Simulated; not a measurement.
Al2GaSb3, ordered on the zincblende lattice (I-4m2) with 6 atoms a cell, relaxed with r2SCAN. The symmetry is I-4m2 (No. 119, tetragonal); conventional cell a = 4.360 Å, c = 18.479 Å, 29.27 Å³ an atom. Around Al lie 4 Sb at 2.67 Å; around Sb lie 4 Al at 2.67 Å; around Sb lie 2 Ga at 2.66 Å and 2 Al at 2.67 Å; around Ga lie 4 Sb at 2.66 Å.

```
Al Sb Ga
1.0
    -2.17988    2.17988    9.23950
     2.17988   -2.17988    9.23950
     2.17988    2.17988   -9.23950
Al Sb Ga
2 3 1
Direct
  0.83377 0.83377 0.00000
  0.16623 0.16623 0.00000
  0.25000 0.75000 0.50000
  0.58276 0.08276 0.50000
  0.91724 0.41724 0.50000
  0.50000 0.50000 0.00000
```

4 runs of a plane-wave code on this cell differ in the functional (and in the settings that go with it). Levels are in eV from each run's valence top; v1 is the last filled band, c1 the first empty one.

Run A, mean stress +1.4 GPa (compression positive):
```tsv
point	v2	v1	c1	c2
Γ	0.00	0.00	0.73	1.34
X	-2.27	-2.27	1.25	1.26
P	-2.44	-2.42	1.56	1.65
N	-0.96	-0.96	0.93	2.14
M	-0.81	-0.81	1.21	1.25
S	-0.96	-0.91	1.16	1.65
```

Run B, mean stress -0.1 GPa (compression positive):
```tsv
point	v2	v1	c1	c2
Γ	0.00	0.00	1.40	1.93
X	-2.48	-2.48	1.78	1.78
P	-2.65	-2.64	2.13	2.19
N	-1.05	-1.04	1.55	2.80
M	-0.86	-0.86	1.75	1.78
S	-1.05	-0.99	1.77	2.28
```

Run C, mean stress 0.0 GPa (compression positive):
```tsv
point	v2	v1	c1	c2
Γ	0.00	0.00	1.08	1.65
X	-2.38	-2.38	1.49	1.51
P	-2.54	-2.53	1.80	1.91
N	-1.01	-1.01	1.27	2.48
M	-0.84	-0.84	1.45	1.51
S	-1.01	-0.96	1.46	2.03
```

Run D, mean stress -0.2 GPa (compression positive):
```tsv
point	v2	v1	c1	c2
Γ	-0.02	0.00	1.97	2.53
X	-2.56	-2.56	2.38	2.39
P	-2.73	-2.72	2.74	2.80
N	-1.08	-1.08	2.14	3.42
M	-0.90	-0.90	2.35	2.38
S	-1.10	-1.03	2.36	2.88
```

Question: Match the runs to PBE, r2SCAN, HSE06, PBE0.

Answer: A is PBE, B is HSE06, C is r2SCAN, D is PBE0. In order of the gap: PBE 0.73, r2SCAN 1.08, HSE06 1.40, PBE0 1.97 eV.

No spin polarisation. The prototype was imposed, so other structures may be more stable.

Spin-orbit coupling is left out, which matters wherever the heavy atoms make up the band edges.

The stress of a hybrid is loosely converged in these runs.

Wall time of the runs with 6 atoms in the input: PBE band structure, 24 s on 2 threads; r2SCAN single point, 25 s on 2 threads; PBE relaxation, 51 s on 2 threads; r2SCAN relaxation, 95 s on 2 threads; HSE06 single point, 2.8 min on one NVIDIA H100 GPU, with 2 threads; PBE0 single point, 3.1 min on one NVIDIA H100 GPU, with 2 threads. They ran on 2 threads of AMD EPYC 7R13 (Zen 3), plus one NVIDIA H100 GPU for 2 of the runs. Each time covers all that its run computed. The hosts were shared, and the program was a development build.
